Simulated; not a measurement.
An input:

```yaml
crystal:
  lattice:
    - [0.0, 2.8217263697, 2.8217263697]
    - [2.8217263697, 0.0, 2.8217263697]
    - [2.8217263697, 2.8217263697, 0.0]
  atoms:
    - { symbol: Ir, position: [0.125, 0.125, 0.125] }
    - { symbol: Ir, position: [0.875, 0.875, 0.875] }
hamiltonian:
  xc: pbe
  pseudopotentials:
    kind: paw
    paw:
      Ir: "pseudopotentials/Ir.paw"
basis:
  ecutwfc: 420
  fft_grid_basis: typed
kpoints:
  mp_grid: { grid: [11, 11, 11], shift: [0, 0, 0] }
magnetization:
  spin_polarized: false
scf:
  occupations: { method: fermi_dirac, width: 0.1 }
  lower_state_search: "off"
output:
  stress: true
  write_density: true
  write_potential: true
  elf: true
  volumetric_format: npy
```

and its output:

```
Engine: dft, x86_64-unknown-linux-gnu
Pseudopotentials: kind: paw
Pseudopotential: Ir, paw, valence charge 17, recommended cutoff 420 eV (normal) 
Functional definition: PBE
  parameter kappa = 0.804
  parameter beta = 0.06672455060314922
  exchange = pbe_x(kappa = kappa, mu = beta*pi^2/3)
  correlation = pbe_c(beta = beta)
Crystal: 2 atoms, lattice volume = 44.934 Å³
Basis set: ecut = 420 eV, 893 PW (Γ)
Bands: 21, of which v1, the nominal top of the filled ones, is band 17 counted from 1 (16 counted from 0)
Symmetry: 48 space group operations
Space group: Fd-3m (ITA 227), of the structure as read, at distance tolerance 3.6e-5 Å
k-points: 56 of 1331
Non-local potential: Ir, projectors of the file, l = 0: 3, l = 1: 2, l = 2: 2, l = 3: 1
PAW form: soft (Blöchl's): semilocal exchange-correlation on the pseudo side does not see the compensation charge
PAW one-centre angular grid: Ir, 590 points (default); XC on 64 Gauss nodes
Initial density: superposition of atomic densities (neutral atoms: chi_scale 0, normalization atom), corrected by the library's trained network
Initial wavefunctions: pseudopotential atomic-orbital guess
Functional: x = pbe(κ = 0.804, μ = 0.2195149727645171), c = pbe(β = 0.06672455060314922)
SCF iter   1: F=—  HF=-23868.590943 eV  |F-HF|=—  |Δ(HF+E_count)|=         —  Δρ=9.60e-3  dr2=1.20e-2  ethr=1.77e-3  ⟨swp⟩=5.3  Hψ=4889  notcnv=0
SCF iter   2: F=—  HF=-23868.595099 eV  |F-HF|=—  |Δ(HF+E_count)|=   4.16e-3  Δρ=2.03e-3  dr2=1.20e-3  ethr=3.52e-5  ⟨swp⟩=2.1  Hψ=2250  notcnv=0
SCF iter   3: F=—  HF=-23868.594954 eV  |F-HF|=—  |Δ(HF+E_count)|=   1.45e-4  Δρ=6.44e-4  dr2=1.74e-4  ethr=3.54e-6  ⟨swp⟩=2.0  Hψ=2093  notcnv=0
SCF iter   4: F=—  HF=-23868.594915 eV  |F-HF|=—  |Δ(HF+E_count)|=   3.85e-5  Δρ=1.19e-4  dr2=5.34e-6  ethr=5.12e-7  ⟨swp⟩=2.1  Hψ=1725  notcnv=0
SCF iter   5: F=—  HF=-23868.594920 eV  |F-HF|=—  |Δ(HF+E_count)|=   4.95e-6  Δρ=1.76e-5  dr2=1.06e-7  ethr=1.57e-8  ⟨swp⟩=2.0  Hψ=1860  notcnv=0
SCF iter   6: F=-23868.594920 eV  HF=-23868.594920 eV  |F-HF|=3.24e-10  |Δ(HF+E_count)|=   1.50e-7  Δρ=1.29e-6  dr2=9.79e-10  ethr=2.94e-10  ⟨swp⟩=8.6  Hψ=7474  notcnv=0
SCF 1 converged in 6 iterations: F = -23868.594920 eV  dr2 = 9.79e-10
SCF converged after 6 iterations
Free energy (F): -23868.594920 eV
Harris-Foulkes:  -23868.594920 eV  (|F-HF|=3.24e-10)
Internal energy: -23868.518682 eV  (E = F + TS)
E sigma→0 (E₀):  -23868.556801 eV
Entropy (-TS):   -0.076238 eV (-38.119 meV/atom)
Fermi energy:    14.429215 eV
--- Per-component energies (eV) ---
  E_band       = -540.263696
  E_kinetic    = 1236.059918
  E_local      = -3738.482556  (includes V_loc(G=0)·N_el)
  E_nonlocal   = 148.360818
  E_hartree    = 1435.642520
  E_xc         = -530.703117
  E_vxc        = -593.003382  (∫ρ·V_xc dr)
  E_paw        = -18447.156716  (= ΣΔE_a)
  E_vpaw       = -464.485354  (= ΣTr[D̂ρ^β])
  E_aug_tail   = 0.000118  (compensation charges beyond the density's cutoff)
  E_ewald      = -3972.239666
  E_smearing   = -0.076238  (= −TS)
  E_closure    = -0.000000  (closes the sum)
  Σ components = -23868.594920   (vs F -23868.594920, Δ=0.00e0)
--- Stress (GPa, compression-positive) ---
       -6.584079      -0.000000      -0.000000
       -0.000000      -6.584079       0.000000
        0.000000       0.000000      -6.584079
  P = ⅓ Tr σ = -6.5841 GPa (-65.841 kbar)
--- Band table (eV; the first three rows and the last of 56) ---
  k-point 0: bands = ["-78.3812", "-78.2086", "-35.4613", "-35.4613", "-35.4613", "-34.8656", "-34.8656", "-34.8656", "6.7558", "9.6768", "9.6768", "10.0035", "10.0035", "10.0035", "12.7960", "12.7960", "12.7960", "15.1455", "15.1455", "24.9717", "25.1121"]
  k-point 1: bands = ["-78.3786", "-78.2112", "-35.4664", "-35.4664", "-35.4592", "-34.8682", "-34.8604", "-34.8604", "6.8922", "9.5733", "9.5733", "9.9878", "10.1564", "10.1564", "12.6892", "12.7776", "12.7776", "15.1385", "15.1385", "24.0716", "24.9072"]
  k-point 2: bands = ["-78.3712", "-78.2186", "-35.4795", "-35.4795", "-35.4536", "-34.8752", "-34.8468", "-34.8468", "7.2793", "9.4721", "9.4721", "9.9483", "10.3637", "10.3637", "12.4380", "12.7730", "12.7730", "15.1042", "15.1042", "21.7808", "24.5513"]
  k-point 55: bands = ["-78.3031", "-78.2870", "-35.5840", "-35.5710", "-35.2074", "-35.1269", "-34.7534", "-34.7411", "8.9711", "9.0792", "9.8650", "9.9234", "11.0833", "11.6244", "11.6391", "11.8898", "15.3264", "15.4135", "15.6720", "15.9850", "17.1626"]
```

Command:

```sh
dft run input.yaml --threads 1 --pin off --max-ram 3584MiB --backend cpu --events-out ev --progress --plain --runs-dir out
```

On 1 thread of Intel(R) Xeon(R) Platinum 8259CL CPU @ 2.50GHz (Skylake/Cascade Lake) (shared host) this took about 5 s of wall time and 4.5 s of CPU time.
